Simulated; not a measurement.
Computed with DFT PBE, scalar-relativistic, plane waves, PAW. Settings of the last relaxation (8-atom cell): 420 eV, 12×12×4 k points, Gaussian smearing of 0.02 eV, no spin polarisation.

The zero of energy is the elements' standard structures at the same level (O₂ as a molecule); no fitted shifts are applied.

Task: Propose a candidate for a hexagonal semiconductor made of O and Zn, with a gap near 0.7 eV, a formation energy near −1.42 eV/atom and about 12 Å³ per atom, in a cell of 8 atoms. Its symmetry should be P6_3mc (No. 186).

Result: ZnO, space group P6_3mc (No. 186). Around Zn on its first site lie 4 O at 2.00 Å; Zn on its second site has 4 O at 2.00–2.01 Å; around O on its first site lie 4 Zn at 2.00 Å; around O on its second site lie 4 Zn at 2.00–2.01 Å.

```xyz
8
Lattice="3.2718 0.0000 0.0000 -1.6359 2.8335 0.0000 0.0000 0.0000 10.6300" Properties=species:S:1:pos:R:3 pbc="T T T"
Zn    1.6359    0.9445    8.9728
Zn    0.0000    1.8890    3.6578
Zn    0.0000    0.0000    6.3175
Zn    0.0000    0.0000    1.0025
O     1.6359    0.9445    6.9724
O     0.0000    1.8890    1.6574
O     0.0000    0.0000    4.3123
O     0.0000    0.0000    9.6273
```

- Volume per atom: 12.32 Å³
- Density: 5.49 g/cm³
- Energy over the elements: −1.420 eV/atom
- Gap on the 12×12×4 mesh of the 8-atom cell: 0.69 eV

It was reached by relaxing an invented guess, and it needn't be the stable form of this composition. Other answers may fit too; this one was computed.

Kohn–Sham gaps at this level usually fall short of measured ones. A later test with randomly moved atoms came back to the same energy, though modes that don't fit the test's cell weren't probed.

Wall times with 8 atoms in the input, where recorded: PBE single point, 0.69 s; PBE cell relaxation, 5.2 s. They ran on 4 threads of AMD EPYC 9R45 (Zen 5). Launch command: `dft run input.yaml --threads 4 --pin off --max-ram 8192MiB --backend cpu --events-out ev --progress --plain --runs-dir out`. This isn't a like-for-like benchmark. The hosts were shared, and the program was a development build.
